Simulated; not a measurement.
The calculation used DFT PBE, scalar-relativistic, plane waves, PAW. All cells share a 420 eV cutoff and Γ-centred k meshes spaced about 0.3 Å⁻¹ or finer (0.25 for metals, 2π included). No spin polarisation in the final relaxations.

Temperature and zero-point effects are left out. All come from trial cells, and lower structures may exist.

Question: These unrelaxed guesses for LaHfO are each relaxed within their symmetry. Order them by the energy at which they end, lowest first.
A.

```xyz
6
Lattice="4.0309 0.0000 0.0000 0.0000 4.0656 0.0000 0.0000 0.0000 6.2494" Properties=species:S:1:pos:R:3 pbc="T T T"
La    0.0000    2.0328    3.7809
La    2.0154    0.0000    2.4685
Hf    2.0154    2.0328    5.9306
Hf    0.0000    0.0000    0.3187
O     2.0154    2.0328    2.3310
O     0.0000    0.0000    3.9183
```

B.

```xyz
3
Lattice="4.3137 0.0000 0.0000 -2.1569 3.7358 0.0000 0.0000 0.0000 4.3494" Properties=species:S:1:pos:R:3 pbc="T T T"
La    2.1569    1.2453    3.0623
Hf    0.0000    2.4905    4.1375
O     2.1569    1.2453    1.1460
```

C.

```xyz
3
Lattice="3.3894 0.0000 0.0000 0.0000 3.3894 0.0000 0.0000 0.0000 5.7747" Properties=species:S:1:pos:R:3 pbc="T T T"
La    1.6947    1.6947    4.7830
Hf    0.0000    0.0000    3.6677
O     0.0000    0.0000    5.2948
```

Answer: C (ends in P4/mmm, 0 meV/atom), B (ends in P-6m2, 167 meV/atom), A (ends in Pmmn, 201 meV/atom).

Spin–orbit coupling, which can matter for Hf, is left out. In P4/mmm, P-6m2 an odd number of electrons in the primitive cell allows no gap without spin; a larger cell or a magnetic state could open one. A magnetic state wasn't ruled out in cells without spin, among them P4/mmm, P-6m2. The P4/mmm cell has imaginary phonons, to 50i cm⁻¹, and moving its atoms led to a cell 11 meV/atom lower. Without a clear test, and held by symmetry: P-6m2 and Pmmn. Some structure types and database cells were kept out of the candidates from the start, so a known form may be missing.

Run times: 6 of the runs behind this (PBE cell relaxation; inputs of 3 to 6 atoms) needed 28 s to 8.3 min of wall time each (median 45 s), on one thread of Intel Xeon 6975P-C (Granite Rapids). Launch command: `dft run input.yaml --threads 1 --pin off --max-ram 2560MiB --backend cpu --events-out ev --progress --plain --runs-dir out`. The hosts were shared with other jobs. The program was a development build.
